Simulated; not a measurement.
This input for HfN in the WC-type structure was spoiled on purpose:

```yaml
crystal:
  lattice:
    - [3.085433448723, 2.886743673908e-11, 0.0]
    - [-1.542716724386, 2.672063748266, 0.0]
    - [0.0, 0.0, 2.8908649372]
  atoms:
    - { symbol: Hf, position: [-3.700743415525e-17, 0.0, 0.0] }
    - { symbol: "N", position: [0.6666666666667, 0.3333333333333, 0.5] }
basis:
  ecutwfc: "80 eV"
  ecutrho_ratio: 4
kpoints:
  mp_grid: { grid: [12, 12, 12] }
hamiltonian:
  xc: r2scan
scf:
  occupations: { method: gaussian, width: 0.05 }
  max_iter: 100
output:
  forces: true
  stress: true
```

Launched as:
```sh
dft run input.yaml --threads 2 --pin off --max-ram 2662MiB --backend cpu --events-out ev --progress --plain --runs-dir out
```

What is wrong with it?

A cutoff far too low. Against the sound input: basis.ecutwfc: 500 → "80 eV" (the cap on iterations is only a precaution).

What the program printed:

```
Warning: basis.ecutwfc = 80 eV is below the records' recommended 500 eV, and the density's cutoff is lower with it unless basis.ecutrho_ratio is high enough to keep the records' density cutoff: compare with a run at a higher cutoff
Warning: basis.ecutrho_ratio = 4 (ecutrho = 320 eV) is below the records' recommended 2000 eV
```

SCF trace (energy estimate counted from the last row):
```tsv
iteration	ΔE (eV)	density residual (eV)
1	-559.897	6.04e2
2	-147.554	1.62e2
3	-11.820	1.48e1
4	-0.280	7.29e-1
5	-0.021	1.76e-2
6	-1.2e-03	1.15e-3
7	-2.0e-04	1.38e-4
8	-1.9e-05	6.59e-6
9	0.000	9.75e-9
10	0.000	4.18e-11
```

```
SCF 1 converged in 10 iterations: F = -15220.309479 eV  dr2 = 4.18e-11
SCF converged after 10 iterations
Free energy (F): -15220.309479 eV
E sigma→0 (E₀):  -15220.308580 eV
Entropy (-TS):   -0.001799 eV (-0.899 meV/atom)
Fermi energy:    23.711786 eV
--- Forces (eV/Å), atoms counted from 1 ---
  atom   1  Hf     0.00000000     0.00000000     0.00000000
  atom   2  N      0.00000000     0.00000000     0.00000000
--- Stress (GPa, compression-positive) ---
     -105.687780       0.000000       0.000000
        0.000000    -105.687780       0.000000
        0.000000       0.000000    -976.441101
  P = ⅓ Tr σ = -395.9389 GPa (-3959.389 kbar)
```

The run converged all the same; its pressure of -396 GPa shows the fault against the sound run's. Its energy lies 450264 meV/atom from the sound one. Run time: 1.9 s on 2 threads of Arm Neoverse V1 (shared host), peak memory 0.27 GiB. The run before the change (r²SCAN, 500 eV, 12×12×12 mesh) gave:

| run | P (GPa) | gap on the mesh (eV) | cell moment (μB) | largest force component (eV/Å) |
| --- | --- | --- | --- | --- |
| sound | 0.0 | metal | – | 0.000 |
| spoiled | -395.9 | metal | – | 0.000 |

The start was a prototype's sites filled with these elements. The Crystallography Open Database lists the compound in space group Fm-3m (rock salt), so this is a trial structure.

Of that run: The cell is a metal with an odd number of electrons, and spin polarisation wasn't tried.
